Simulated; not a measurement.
Method: DFT PBE, scalar-relativistic, plane waves, PAW. Settings: cutoff 420 eV, Γ-centred meshes spaced at most about 0.3 Å⁻¹, and about 0.25 Å⁻¹ or finer for metals (2π included), Gaussian smearing. No spin polarisation.

These are static total energies at zero pressure.

Two relaxed structures of Si4BW:

1.

```
CELL_PARAMETERS angstrom
5.67104 0.00000 0.00000
0.00000 5.67104 0.00000
0.00000 0.00000 2.67723
ATOMIC_POSITIONS crystal
Si 0.85807 0.34480 0.00000
Si 0.14193 0.65520 0.00000
Si 0.34480 0.14193 0.00000
Si 0.65520 0.85807 0.00000
B 0.00000 0.00000 0.00000
W 0.50000 0.50000 0.50000
```

2.

```
CELL_PARAMETERS angstrom
3.76990 0.00000 0.00000
0.00000 3.76990 0.00000
0.00000 0.00000 5.88906
ATOMIC_POSITIONS crystal
Si 0.50000 0.00000 0.71160
Si 0.00000 0.50000 0.28840
Si 0.50000 0.00000 0.28840
Si 0.00000 0.50000 0.71160
B 0.50000 0.50000 0.50000
W 0.00000 0.00000 0.00000
```

Question: Which form is favoured at zero pressure, and by what margin per atom?

Answer: Cell 1 is lower, by 114 meV/atom. Cell 1 has space group P4/m (No. 83), 14.4 Å³/atom and no gap on its mesh; cell 2 has space group P4/mmm (No. 123), 13.9 Å³/atom and no gap. Counting Si or W atoms around B (for each partner element, those within 1.25 times its shortest distance or 1.15 times the sum of covalent radii, where it is the nearest in units of that sum or under 1.3), cell 1 has B 4 and cell 2 has B 8. Cell 1 and cell 2 both hold Si–Si pairs. Even the lower one lies +0.25 eV/atom against the reference forms of the elements (uncorrected), so neither is stable at this level. Origin: cell 1, invented, then shaken at random and relaxed again; cell 2, invented.

These runs have no spin–orbit coupling, which can matter for W. Cells relaxed within their symmetry can be saddle points.
